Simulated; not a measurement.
The calculation used DFT PBE, scalar-relativistic, plane waves, PAW. All cells share a 420 eV cutoff and Γ-centred k meshes spaced at most about 0.3 Å⁻¹ (about 0.25 or finer for metals, 2π included). No spin polarisation.

These are static total energies at zero pressure.

Two relaxed structures of Sc6As:

A.

```cif
data_structure
_symmetry_space_group_name_H-M 'I4/mcm'
_symmetry_Int_Tables_number 140
_cell_length_a 11.1262
_cell_length_b 11.1262
_cell_length_c 5.2891
_cell_angle_alpha 90.000
_cell_angle_beta 90.000
_cell_angle_gamma 90.000
_cell_volume 654.76
loop_
_atom_site_label
_atom_site_type_symbol
_atom_site_symmetry_multiplicity
_atom_site_Wyckoff_symbol
_atom_site_fract_x
_atom_site_fract_y
_atom_site_fract_z
_atom_site_occupancy
Sc1 Sc 8 h 0.89123 0.39123 0.50000 1
Sc2 Sc 16 k 0.90364 0.79785 0.50000 1
As1 As 4 a 0.00000 0.00000 0.75000 1
```

B.

```cif
data_structure
_symmetry_space_group_name_H-M 'P6_3/m'
_symmetry_Int_Tables_number 176
_cell_length_a 8.5496
_cell_length_b 8.5496
_cell_length_c 4.9370
_cell_angle_alpha 90.000
_cell_angle_beta 90.000
_cell_angle_gamma 120.000
_cell_volume 312.53
loop_
_atom_site_label
_atom_site_type_symbol
_atom_site_symmetry_multiplicity
_atom_site_Wyckoff_symbol
_atom_site_fract_x
_atom_site_fract_y
_atom_site_fract_z
_atom_site_occupancy
Sc1 Sc 6 h 0.11015 0.49392 0.75000 1
Sc2 Sc 6 h 0.24951 0.16989 0.75000 1
As1 As 2 c 0.66667 0.33333 0.75000 1
```

Task: Which is lower in energy, and by how much?

Result: A is lower, by 28 meV/atom. A has space group I4/mcm (No. 140), 23.4 Å³/atom and no gap on its mesh; B has Sc and As ordered on hcp sites, space group P6_3/m (No. 176), 22.3 Å³/atom and no gap. Counting Sc atoms around As (those within 1.25 times the shortest such distance or 1.15 times the sum of covalent radii), A has As 8 and B has As 12. The lower one is the more open, so pressure narrows the difference. In A, Sc on a site of symmetry m2m has 2 Sc at 3.10 Å and 11 Sc at 3.38–3.58 Å; around Sc on a site of symmetry m lie 2 As at 2.82 Å, 4 Sc at 3.10–3.17 Å and 7 Sc at 3.38–3.52 Å; around As lie 2 As at 2.64 Å and 8 Sc at 2.82 Å. In B, around Sc on its first site lie 8 Sc at 3.00–3.32 Å, 2 As at 3.02 Å, 1 As at 3.33 Å and 1 Sc at 3.52 Å; Sc on its second site has 10 Sc at 3.11–3.32 Å, 1 As at 3.11 Å and 1 Sc at 3.52 Å; As has 9 Sc at 3.02–3.11 Å and 3 Sc at 3.33 Å. Both come from invented guesses.

For metals, differences of a few meV/atom aren't resolved. Cells relaxed within their symmetry can be saddle points.
